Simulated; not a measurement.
Method: DFT PBE, scalar-relativistic, plane waves, PAW. Several structures of Ti2Cl were relaxed, and the powder pattern of one of them was computed from 10° to 70° in 2θ (λ = 1.5406 Å; lines under 1 % are left out).

Cu Kα1 powder pattern (kinematic, no thermal factors).
2θ (°) (relative intensity): 14.37 (5), 31.68 (9), 32.64 (63), 33.77 (10), 35.78 (2), 37.12 (8), 37.92 (100), 39.59 (7), 43.23 (65), 44.07 (33), 47.06 (21), 50.46 (3), 54.31 (3), 57.62 (6), 57.77 (15), 58.91 (1), 61.62 (6), 61.69 (11), 62.06 (5), 63.89 (7), 65.33 (4), 66.17 (2), 68.39 (2), 69.36 (7)

Question: Which structure gives it?
A.

Space group R-3m:H (No. 166). a = 3.125 Å, b = 3.125 Å, c = 42.591 Å, α = 90.00°, β = 90.00°, γ = 120.00°
```csv
atom,site,symmetry,x,y,z
Ti,6c,3m,0.6667,0.3333,0.9225
Ti,6c,3m,0.3333,0.6667,0.9736
Cl,6c,3m,0.0000,0.0000,0.8836
```

B.

Space group P6_3/mmc (No. 194). a = 3.153 Å, b = 3.153 Å, c = 11.617 Å, α = 90.00°, β = 90.00°, γ = 120.00°
```json
{"atom": "Ti", "site": "4f", "symmetry": "3m.", "x": "0.3333", "y": "0.6667", "z": "0.4124"}
{"atom": "Cl", "site": "2b", "symmetry": "-6m2", "x": "0.0000", "y": "0.0000", "z": "0.2500"}
```

C.

Space group P-3m1 (No. 164). a = 3.107 Å, b = 3.107 Å, c = 14.363 Å, α = 90.00°, β = 90.00°, γ = 120.00°
| atom | site | symmetry | x | y | z |
| --- | --- | --- | --- | --- | --- |
| Ti | 2c | 3m. | 0.0000 | 0.0000 | 0.7649 |
| Ti | 2d | 3m. | 0.3333 | 0.6667 | 0.0821 |
| Cl | 2d | 3m. | 0.3333 | 0.6667 | 0.6491 |

D.

Space group C2/m (No. 12). a = 5.722 Å, b = 3.005 Å, c = 6.244 Å, α = 90.00°, β = 99.42°, γ = 90.00°
```csv
atom,site,symmetry,x,y,z
Ti,4i,m,0.6210,0.0000,0.3363
Cl,2a,2/m,0.0000,0.0000,0.0000
```

Answer: D. Its strongest line, at 2θ = 37.92°, has d = λ/(2 sin θ) = 2.371 Å and is the (1 1 1) reflection of the conventional C2/m cell with a = 5.722 Å, b = 3.005 Å, c = 6.244 Å, β = 99.4°. The others have their strongest lines at 39.4° (A); 40.4° (B); 35.6° (C).

The cells needn't be stable.
